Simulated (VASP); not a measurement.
The system is MgSnO2.

```xyz
4
Lattice="3.2653 -1.5435 0.0000 3.2653 1.5435 0.0000 -3.1002 0.0000 5.4944" Properties=species:S:1:pos:R:3 pbc="T T T"
Mg   -1.5501    0.0000    2.7472
Sn    0.0000    0.0000    0.0000
O     0.4552    0.0000    4.1090
O     2.9752    0.0000    1.3854
```

The cell was built by a generator and needn't be a form met in nature.

```yaml
Program: VASP 6.6.1
Task: relaxation of cell and atoms
Functional: PBE
Potentials_or_basis: VASP PAW PBE potentials, release 64 (Mg, Sn_d, O)
Cutoff: 520 eV
k_mesh: 6 × 6 × 3
Occupations: gaussian, width 0.15 eV
Spin: no spin polarisation
```

At the start: pressure 10.7 GPa; volume 13.85 Å³/atom.

Question: Where does the relaxation end?

Answer: Over 18 steps the energy falls by 557.7 meV/atom and the volume is 12.75 Å³/atom (-7.9 %); space group C2/m (No. 12, to 0.05 Å).

Step by step:
| step | energy change (eV) | largest force (eV/Å) | pressure (GPa) | volume (Å³) |
| --- | --- | --- | --- | --- |
| 1 | 0.0000 | 4.2151 | 10.73 | 55.38 |
| 2 | -1.4611 | 0.7831 | -11.62 | 62.83 |
| 3 | -1.4622 | 0.9140 | -10.96 | 62.48 |
| 4 | -2.0579 | 0.2030 | -6.16 | 55.35 |
| 5 | -2.1295 | 0.4359 | -2.47 | 52.77 |
| 6 | -2.2024 | 0.0809 | -0.95 | 51.23 |
| 7 | -2.2073 | 0.2721 | 1.60 | 50.14 |
| 8 | -2.2104 | 0.1908 | 1.46 | 50.47 |
| 9 | -2.2105 | 0.1589 | 0.77 | 50.60 |
| 10 | -2.2106 | 0.1729 | 1.17 | 50.54 |
| 11 | -2.2229 | 0.0970 | -0.28 | 50.98 |
| 12 | -2.2229 | 0.0933 | -0.40 | 50.99 |
| 13 | -2.2273 | 0.0911 | 0.09 | 50.81 |
| 14 | -2.2281 | 0.0995 | 0.40 | 50.70 |
| 15 | -2.2294 | 0.0908 | -0.21 | 50.95 |
| 16 | -2.2296 | 0.0804 | -0.99 | 51.09 |
| 17 | -2.2296 | 0.0921 | -0.53 | 51.03 |
| 18 | -2.2307 | 0.0532 | -0.33 | 50.98 |

Final structure:
```
CELL_PARAMETERS angstrom
2.79895 -1.54569 0.09585
2.79895 1.54569 0.09585
-2.45814 0.00000 5.80795
ATOMIC_POSITIONS crystal
Mg 0.00000 0.00000 0.50000
Sn 0.00000 0.00000 0.00000
O 0.40399 0.40399 0.69284
O 0.59601 0.59601 0.30716
```

Run time: the PBE cell relaxation behind this (4 atoms in its input) took 2.2 min (wall time) on one MPI rank of AMD EPYC 9R45 (Zen 5). The command was `mpirun -np 1 vasp_std > vasp.out`. The host was shared with other jobs.
